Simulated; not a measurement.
Method: DFT PBE, scalar-relativistic, plane waves, PAW. Settings: cutoff 420 eV, Γ-centred meshes spaced at most about 0.3 Å⁻¹, and about 0.25 Å⁻¹ or finer for metals (2π included), Gaussian smearing. No spin polarisation in the final relaxations.

These are static total energies at zero pressure.

Two relaxed structures of As2O5:

A. Space group I422 (No. 97), tetragonal, a = 4.846 Å, c = 8.413 Å. Around As lie 5 O at 1.74–1.81 Å; around O on a site of symmetry 2 lie 2 As at 1.81 Å; O on a site of symmetry 422 has 2 As at 1.74 Å.

B. Space group P4/mmm (No. 123), tetragonal, a = 8.138 Å, c = 3.550 Å. As has 5 O at 1.74–1.81 Å; around O on a site of symmetry m2m lie 2 As at 1.79 Å; around O on a site of symmetry mmm lie 2 As at 1.74 Å; O on a second site of symmetry m2m has 2 As at 1.81 Å.

Task: Which is lower in energy, and by how much?

Result: A is lower, by 69 meV/atom. A has space group I422 (No. 97), 14.1 Å³/atom and a gap of 1.14 eV on its mesh; B has space group P4/mmm (No. 123), 16.8 Å³/atom and no gap. The denser one is the lower, and pressure would at first widen the difference. Both come from invented guesses. A third cell relaxed alike, in C2, lies 135 meV/atom below the lower of the two; the I422 cell fell into it when its atoms were moved at random. The part of the Crystallography Open Database at hand lists As2O5 in space groups No. 19, 92; no cell shown has one of them.

Kohn–Sham gaps at this level usually fall short of measured ones. The zero gap of P4/mmm may come from the functional, which often closes small gaps. Cells relaxed within their symmetry can be saddle points; a later kick test found a lower structure for As2O5 I422.

Timing: 3 of the runs behind this (PBE cell relaxation; inputs of 7 to 14 atoms) took 35 s to 3.1 min of wall time each, on one thread of Intel Xeon 6975P-C (Granite Rapids) or Intel Xeon Platinum 8488C (Sapphire Rapids). Launch command: `dft run input.yaml --threads 1 --pin off --max-ram 2560MiB --backend cpu --events-out ev --progress --plain --runs-dir out`. The hosts were shared, so the times are rough. The program was a development build.
